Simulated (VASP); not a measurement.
TmN:

```
Tm N
1.0
     0.00000    2.40450    2.40450
     2.40450    0.00000    2.40450
     2.40450    2.40450    0.00000
Tm N
1 1
Cartesian
  2.4045 2.4045 2.4045
  0.0000 0.0000 0.0000
```

The cell comes from a database or a generator and needn't be the stable form of this composition.

Base run:

* Program: VASP 6.6.1
* Functional: LDA
* Potentials or basis: VASP PAW PBE potentials, release 64 (Tm, N)
* Cutoff: 520 eV
* k mesh: 7 × 7 × 7
* Occupations: gaussian, width 0.05 eV
* Spin: collinear spin, ferromagnetic start
* Starting moments: [2.0, 0.0] μB
* Hubbard terms: Tm f U = 2 eV

Its results: pressure -7.9 GPa.

The run is repeated on the same cell with these changes: further incar settings from ALGO = Normal; EDIFF = 1e-06 to ALGO = Fast; EDIFF = 1e-06; NBANDS = 25; fixed moment from none to 0 μB. What comes out?

Pressure -9.5 GPa.

Caveats: the magnetic or orbital state may not be the lowest; the PAW data sets were made with another functional, which shifts forces and pressure a little; the moment is held away from its start (some runs); the total moment is fixed, so each spin has its own Fermi level (some runs).

Timing: of two timed runs behind this (LDA+U single point; inputs of 2 atoms), the shorter took 44 s of wall time and the longer 84 s, on one MPI rank of Intel Xeon 6975P-C (Granite Rapids). Launch command: `mpirun -np 1 vasp_std > vasp.out`. The hosts were shared, so the times are rough.
